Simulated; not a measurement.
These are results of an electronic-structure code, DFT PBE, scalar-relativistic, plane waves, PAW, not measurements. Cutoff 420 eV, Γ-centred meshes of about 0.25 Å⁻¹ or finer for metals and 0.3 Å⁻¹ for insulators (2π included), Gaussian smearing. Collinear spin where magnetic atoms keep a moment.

All energies are static (0 K, no zero-point motion).

Two relaxed structures of HWCl6:

1. (ferromagnetic moments up to 0.6 μB)

```
H W Cl
1.0
    -4.08335    4.08335    3.98998
     4.08335   -4.08335    3.98998
     4.08335    4.08335   -3.98998
H W Cl
1 1 6
Cartesian
  0.0000 0.0000 3.9900
  0.0000 0.0000 0.0000
  0.0000 0.0000 2.4547
  0.0000 0.0000 5.5253
  1.8586 3.4951 3.9900
  0.5882 5.9420 0.0000
  3.4951 -1.8586 3.9900
  2.2247 0.5882 0.0000
```

2. (ferromagnetic moments up to 0.9 μB)

```
H W Cl
1.0
     5.15894    2.97852    2.99869
    -5.15894    2.97852    2.99869
     0.00000   -5.95703    2.99869
H W Cl
1 1 6
Direct
  0.50000 0.50000 0.50000
  0.00000 0.00000 0.00000
  0.74666 0.06270 0.74666
  0.06270 0.74666 0.74666
  0.25334 0.25334 0.93730
  0.93730 0.25334 0.25334
  0.25334 0.93730 0.25334
  0.74666 0.74666 0.06270
```

Problem. Which is lower in energy, and by how much?

Solution. Cell 1 is lower, by 103 meV/atom. Cell 1 has space group I4/m (No. 87), 33.3 Å³/atom and no gap on its mesh; cell 2 has space group R-3m (No. 166), 34.6 Å³/atom and a gap of 1.63 eV. Counting Cl or H atoms around W (for each partner element, those within 1.25 times its shortest distance or 1.15 times the sum of covalent radii, where it is the nearest in units of that sum or under 1.3), cell 1 and cell 2 both have W 6. Both come from trial cells of a structure search, whose lowest cell (P-1, 31.6 Å³/atom) lies 142 meV/atom below the lower of the two.

Weakly bound directions are ill-defined at this level, which has no dispersion term (I4/m, R-3m), and this can change margins and order among such cells. These runs have no spin–orbit coupling, which can matter for W. Kohn–Sham gaps at this level usually fall short of measured ones. With hydrogen, zero-point motion can shift such differences by 10 meV/atom or more. The magnetic state reached may not be the lowest. Cells relaxed within their symmetry can be saddle points. Some candidate types were left out of the draw beforehand, so a known form may be missing.

Time and hardware: 3 of the runs behind this (PBE cell relaxation; inputs of 8 atoms) took 91 s to 4.8 min of wall time each, on 1 to 4 threads of Intel Xeon Platinum 8259CL (Skylake/Cascade Lake). Launch command of the longest: `dft run input.yaml --threads 4 --pin off --max-ram 10240MiB --backend cpu --events-out ev --progress --plain --runs-dir out`. The hosts were shared, and the program was a development build.
